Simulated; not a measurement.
# Li started on a B site and an As vacancy, 6.19 Å apart on the ideal sites in zincblende BAs, 63 atoms, charge +1

All numbers come from an electronic-structure code (PAW, plane waves, no spin–orbit coupling) at the single k point (¼, ¼, ¼) without its symmetry partners. The atoms were relaxed with PBEsol in a fixed cell; other functionals are single points on those atoms unless said otherwise. The valence top and gap of the host come from its small cell on a dense mesh, with the band extrema sought between the mesh points, lined up by the mean potential, PBEsol gap 1.08 eV, r²SCAN gap 1.36 eV. The charge correction uses an assumed dielectric constant of 9.8.

Relaxed structure:

```
B Li As
1.0
     9.53576    0.00000    0.00000
     0.00000    9.53576    0.00000
     0.00000    0.00000    9.53576
B Li As
31 1 31
Direct
  0.98826 0.99033 0.98791
  0.00019 0.99989 0.50080
  0.00149 0.50225 0.00110
  0.99975 0.50139 0.49951
  0.50115 0.99989 0.99981
  0.49943 0.00122 0.49905
  0.49990 0.50138 0.99940
  0.25474 0.25712 0.99354
  0.24448 0.24643 0.50013
  0.25116 0.74943 0.00089
  0.25216 0.74871 0.50268
  0.74856 0.25173 0.99790
  0.74988 0.25319 0.49755
  0.75057 0.75196 0.99839
  0.75263 0.75514 0.50104
  0.25885 0.99272 0.25847
  0.24925 0.00139 0.74875
  0.25253 0.49980 0.25216
  0.24373 0.49969 0.75585
  0.74912 0.00141 0.24890
  0.74873 0.00157 0.74836
  0.75623 0.49973 0.24332
  0.75102 0.50612 0.75065
  0.99391 0.25714 0.25439
  0.99826 0.25172 0.74819
  0.00127 0.74942 0.25078
  0.99878 0.75196 0.75018
  0.50045 0.24642 0.24408
  0.49790 0.25315 0.74956
  0.50304 0.74873 0.25176
  0.50139 0.75514 0.75228
  0.52629 0.46708 0.52580
  0.12120 0.12406 0.62473
  0.12646 0.62560 0.12607
  0.12344 0.62614 0.62648
  0.62510 0.12403 0.12081
  0.62325 0.12787 0.62289
  0.62686 0.62618 0.12305
  0.63113 0.64029 0.63079
  0.37384 0.37428 0.12420
  0.35354 0.36758 0.63377
  0.37468 0.87599 0.12367
  0.37553 0.87703 0.62553
  0.87996 0.37361 0.11940
  0.87346 0.37859 0.62399
  0.87648 0.87692 0.12683
  0.87582 0.87819 0.62466
  0.37390 0.12817 0.37353
  0.37107 0.12343 0.87784
  0.37434 0.62615 0.37394
  0.37549 0.62566 0.87402
  0.87821 0.12343 0.37071
  0.87443 0.12869 0.87407
  0.87437 0.62569 0.37512
  0.87743 0.62694 0.87703
  0.12461 0.37427 0.37349
  0.11978 0.37360 0.87957
  0.12405 0.87599 0.37430
  0.12718 0.87692 0.87611
  0.63421 0.36751 0.35301
  0.62436 0.37858 0.87308
  0.62590 0.87702 0.37515
  0.62504 0.87819 0.87545
```

Chemical potentials μ are those of reference phases of the elements at zero temperature by the same functional (the usual solids, diamond for C, grey Sn, and the molecules H2, N2, O2, F2, Cl2, Br2 and S8).

| functional | E(defect) − E(host) − Σ nμ + q·E_VBM (eV) | monopole (eV) | alignment (eV) | formation energy at E_F = VBM (eV) | moment (μB) | wall time, shared host |
| --- | --- | --- | --- | --- | --- | --- |
| PBEsol | 8.03 | 0.22 | -0.45 | 7.80 | 0 (no spin) | 14 s on NVIDIA H100 (relaxation) |
| r²SCAN | 8.39 | 0.22 | -0.45 | 8.16 | 0 (no spin) | 7 s on NVIDIA H100 |

How does the monopole term follow by hand for this cubic cell?

q²·α·e²/(4πε₀)/(2εL) with the Madelung constant α = 2.837 and e²/4πε₀ = 14.40 eV·Å: 1 × 2.837 × 14.40 / (2 × 9.8 × 9.536) = 0.22 eV.

r²SCAN one-electron levels near the gap (the ten most localised at most), from the host's valence top, not corrected for the charge's images:

```
level (eV)  spin  filling  atoms sharing it  element of the atom with most weight
     -0.30  both     2.00              21.8                                spread
      0.00  both     0.00              18.7                                    As
      0.56  both     0.00               4.9                                     B
      1.20  both     0.00               8.0                                     B
      1.25  both     0.00               7.3                                     B
```

The charge may sit partly in a band of the host, at the cell's one k point and not at the band edge; then the formation energy is too high and the charge correction doesn't apply as it stands.

The runs had no spin polarisation though PBEsol leaves holes or close levels at the Fermi level; a state of higher spin may be lower.

All elements are taken at their own reference at once; growth conditions shift these energies, within the limits that competing phases set.

One k point and a cell of this size can leave errors of several tenths of an eV in such numbers.
